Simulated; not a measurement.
Calculated with an electronic-structure code: Rb$_{2}$TiCl$_{6}$, relaxation

input.yaml:

```yaml
crystal:
  lattice:
    - [0.0, 4.96797, 4.96797]
    - [4.96797, 0.0, 4.96797]
    - [4.96797, 4.96797, 0.0]
  atoms:
    - { symbol: Ti, position: [0.0, 0.0, 0.0] }
    - { symbol: Rb, position: [0.25, 0.25, 0.25] }
    - { symbol: Rb, position: [0.75, 0.75, 0.75] }
    - { symbol: Cl, position: [0.237, 0.763, 0.763] }
    - { symbol: Cl, position: [0.763, 0.237, 0.763] }
    - { symbol: Cl, position: [0.763, 0.237, 0.237] }
    - { symbol: Cl, position: [0.237, 0.763, 0.237] }
    - { symbol: Cl, position: [0.763, 0.763, 0.237] }
    - { symbol: Cl, position: [0.237, 0.237, 0.763] }
  symmetry: { tolerance: 0.0003 }
kpoints:
  mp_grid: { grid: [5, 5, 5], shift: [0, 0, 0] }
magnetization:
  spin_polarized: false
scf:
  occupations: { method: fermi_dirac }
  lower_state_search: "off"
hamiltonian:
  pseudopotentials: { kind: paw }
  xc: pbe
basis:
  ecutwfc: 420
  fft_grid_basis: typed
relax:
  max_steps: 60
  cell: { p_target: 0.0 }
output:
  forces: true
  stress: true
  eigenvalues: true
  bader: true
  populations: true
  elf: true
  write_potential: true
  volumetric_format: npy
  dos:
    e_range: [-12, 8]
    de: 0.05
    projected: { site_lists: { Cl: [Cl], Rb: [Rb], Ti: [Ti] } }
checkpoint:
  read: saved_state
```

Run with:

```bash
dft run input.yaml --threads 2 --pin off --max-ram 3584MiB --backend cpu --events-out ev --progress --plain --runs-dir out
```

Origin of the cell: a known structure type with other elements, at an estimated volume, so it need not be a known compound.

The smearing width isn't typed, so it takes its default of 0.1 eV.

The saved state is a converged single point of the same cell.

Steps («new basis» is an SCF on plane waves selected anew at the same cell):

```
step  ΔF (meV/atom)  max force component (eV/Å)  P (GPa)  volume (Å³)  SCF iterations   step was
   1            0.0                       0.018     1.27       245.23               6   accepted
   2           -8.2                       0.065     0.63       259.16               7   accepted
   3           -9.9                       0.002     0.08       267.47               7   accepted
   4          -10.0                       0.002     0.01       269.53               7   accepted
   5          -10.0                       0.002     0.02       269.53               6  new basis
```

Step 1, with forces in eV/Å:

```xyz
9
Lattice="0.000 4.968 4.968 4.968 0.000 4.968 4.968 4.968 0.000" Properties=species:S:1:pos:R:3:forces:R:3 pbc="T T T" step=1
Ti    0.000    0.000    0.000    0.000    0.000    0.000
Rb    2.484    2.484    2.484    0.000    0.000    0.000
Rb    7.452    7.452    7.452    0.000    0.000    0.000
Cl    7.581    4.968    4.968    0.018    0.000    0.000
Cl    4.968    7.581    4.968    0.000    0.018    0.000
Cl    2.355    4.968    4.968   -0.018    0.000    0.000
Cl    4.968    2.355    4.968    0.000   -0.018    0.000
Cl    4.968    4.968    7.581    0.000    0.000    0.018
Cl    4.968    4.968    2.355    0.000    0.000   -0.018
```

Step 2, with forces in eV/Å:

```xyz
9
Lattice="0.000 5.060 5.060 5.060 0.000 5.060 5.060 5.060 0.000" Properties=species:S:1:pos:R:3:forces:R:3 pbc="T T T" step=2
Ti    0.000    0.000    0.000    0.000    0.000    0.000
Rb    2.530    2.530    2.530    0.000    0.000    0.000
Rb    7.591    7.591    7.591    0.000    0.000    0.000
Cl    7.766    5.060    5.060   -0.065    0.000    0.000
Cl    5.060    7.766    5.060    0.000   -0.065    0.000
Cl    2.354    5.060    5.060    0.065    0.000    0.000
Cl    5.060    2.354    5.060    0.000    0.065    0.000
Cl    5.060    5.060    7.766    0.000    0.000   -0.065
Cl    5.060    5.060    2.354    0.000    0.000    0.065
```

Step 5, with forces in eV/Å:

```xyz
9
Lattice="0.000 5.127 5.127 5.127 0.000 5.127 5.127 5.127 0.000" Properties=species:S:1:pos:R:3:forces:R:3 pbc="T T T" step=5
Ti    0.000    0.000    0.000    0.000    0.000    0.000
Rb    2.563    2.563    2.563    0.000    0.000    0.000
Rb    7.690    7.690    7.690    0.000    0.000    0.000
Cl    7.892    5.127    5.127   -0.002    0.000    0.000
Cl    5.127    7.892    5.127    0.000   -0.002    0.000
Cl    2.362    5.127    5.127    0.002    0.000    0.000
Cl    5.127    2.362    5.127    0.000    0.002    0.000
Cl    5.127    5.127    7.892    0.000    0.000   -0.002
Cl    5.127    5.127    2.362    0.000    0.000    0.002
```

```
Free energy lowered by  : 10.0 meV/atom
Volume change           : 9.91 %
Final pressure          : 0.02 GPa
Relaxation steps listed : 5
```

Caveats: the relaxation held the start's symmetry, so the end may be a saddle point.

It ran for 40 s on 2 threads of Arm Neoverse V2, on a shared host, peak memory 0.58 GiB, from a saved density.
